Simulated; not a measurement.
The system is PtRh.

```
Rh Pt
1.0
     0.00000    2.58333    2.58333
     2.58333    0.00000    2.58333
     2.58333    2.58333    0.00000
Rh Pt
1 1
Cartesian
  2.5833 2.5833 2.5833
  0.0000 0.0000 0.0000
```

The cell was built by a generator and needn't be a form met in nature.

- Program: an electronic-structure code
- Task: relaxation of cell and atoms
- Functional: LDA
- Potentials or basis: built-in PAW
- Cutoff: 420 eV (not typed: the program's choice for these potentials)
- k mesh: 7 × 7 × 7
- Occupations: fermi-dirac, width 0.05 eV
- Spin: no spin polarisation

At the start: volume 17.24 Å³/atom.

Q: How do energy, volume and symmetry change on relaxing?

A: It ends after 4 steps and the volume is 16.17 Å³/atom (-6.2 %); space group Fm-3m (No. 225, to 0.05 Å).

The path:
```
step  energy change (eV)  largest force (eV/Å)  volume (Å³)
   1              0.0000                0.0000        34.48
   2             -0.0882                0.0000        32.62
   3             -0.0900                0.0000        32.34
   4             -0.0893                0.0000        32.34
```

Final structure:
```yaml
crystal:
  lattice:
    - [0.00000, 2.52886, 2.52886]
    - [2.52886, 0.00000, 2.52886]
    - [2.52886, 2.52886, 0.00000]
  atoms:
    - { symbol: Rh, position: [0.50000, 0.50000, 0.50000] }
    - { symbol: Pt, position: [0.00000, 0.00000, 0.00000] }
```

Caveat: the plane-wave basis is chosen anew once the cell has moved, so the energies of steps on either side of that aren't comparable; the PAW data sets come from PBE, with cores solved anew for the run's functional, which leaves a small shift of forces and pressure.

Timing: the LDA cell relaxation behind this (2 atoms in its input) took 2.7 s of wall time on 2 threads of Arm Neoverse V2, with a peak memory of 0.29 GiB. Launch command: `dft run input.yaml --threads 2 --pin off --max-ram 5632MiB --backend cpu --events-out ev --progress --plain --runs-dir out`. The host was shared, so the time is rough. The program was a development build.
